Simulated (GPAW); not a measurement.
Crystal: CrN.

```
CELL_PARAMETERS angstrom
2.89625 0.00000 0.00000
-1.44812 2.50822 0.00000
0.00000 0.00000 2.82659
ATOMIC_POSITIONS crystal
Cr 0.00000 0.00000 0.00000
N 0.66667 0.33333 0.50000
```

The cell comes from a database or a generator and needn't be the stable form of this composition.

Base run:

| Quantity | Value |
| --- | --- |
| Program | GPAW 26.7.0 |
| Functional | LDA |
| Potentials or basis | the program's PAW data sets (release 1.2.1) made for this functional |
| Cutoff | 600 eV |
| Basis | pw |
| k mesh | 7 × 7 × 7 |
| Occupations | gaussian, width 0.05 eV |
| Spin | collinear spin, ferromagnetic start |
| Starting moments | [3.0, 0.0] μB |
| Hubbard terms | Cr d U = 5 eV |

Its results: band gap on the k mesh none (metal or under the smearing width); pressure -22.4 GPa; net moment 3.00 μB per cell; site moments Cr +3.27; N -0.24 μB.

Task: The run is repeated on the same cell with these changes: hubbard terms from Cr d U = 5 eV to Cr d U = 3.5 eV. What comes out?

Result: Band gap on the k mesh none (metal or under the smearing width); pressure -26.4 GPa; net moment 3.00 μB per cell; site moments Cr +3.18; N -0.22 μB.

Caveats: the cutoff is short for stress and forces, so pressures can be off by a GPa or more; a cell with one magnetic atom can't hold antiferromagnetic order, which such compounds often take.

Of two timed runs behind this (inputs of 2 atoms), the shorter took 40 s of wall time and the longer 43 s, on one thread of Intel Xeon at 2.5 GHz (Skylake/Cascade Lake). The hosts were shared with other jobs.
